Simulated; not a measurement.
## Two states of FeAg$_{2}$S$_{4}$

```
CELL_PARAMETERS angstrom
0.01885 5.79223 -0.01178
5.74033 0.01885 0.08699
2.79654 2.91678 -5.37582
ATOMIC_POSITIONS crystal
Fe 0.99676 0.99203 0.00713
Ag 0.28636 0.75481 0.47074
Ag 0.77152 0.27009 0.50449
S 0.30697 0.33454 0.76466
S 0.68133 0.10850 0.23036
S 0.94336 0.85225 0.72303
S 0.12254 0.64876 0.23855
```

Single point with PBE, with U_eff = 5.44 eV on Fe d (all-electron-ortho-atomic projectors). Cutoff 420 eV, PAW datasets, 4×4×4 (shifted by 0.5, 0, 0.5 steps) k mesh, fermi-dirac filling (width 0.0275 eV).

State A: Fe1 up (collinear spin). State B: no moments (no spin polarisation).

Problem. Which state is lower, and how do they differ?

Solution. State A is lower by 298.8 meV an atom at zero smearing.

| state | free energy (meV/atom) | largest moment in a small sphere (μB) | net moment (μB/cell) | gap on mesh (eV) | pressure (GPa) | largest force (eV/Å) |
| --- | --- | --- | --- | --- | --- | --- |
| A | 0.0 | 3.34 | 2.22 | metal | 0.7 | 2.69 |
| B | 298.7 | 0.00 | 0.00 | metal | -3.1 | 3.51 |

Origin: a cell with a point defect, so it need not be a known compound. Caveats: another magnetic order, which this cell may not hold, can open a gap; the k mesh is coarse if the cell is a metal; atoms or cell far from equilibrium.

Of two timed runs behind this (inputs of 7 atoms), the shorter took 26 s of wall time and the longer 65 s, on one thread (processor not recorded). The program was a development build.
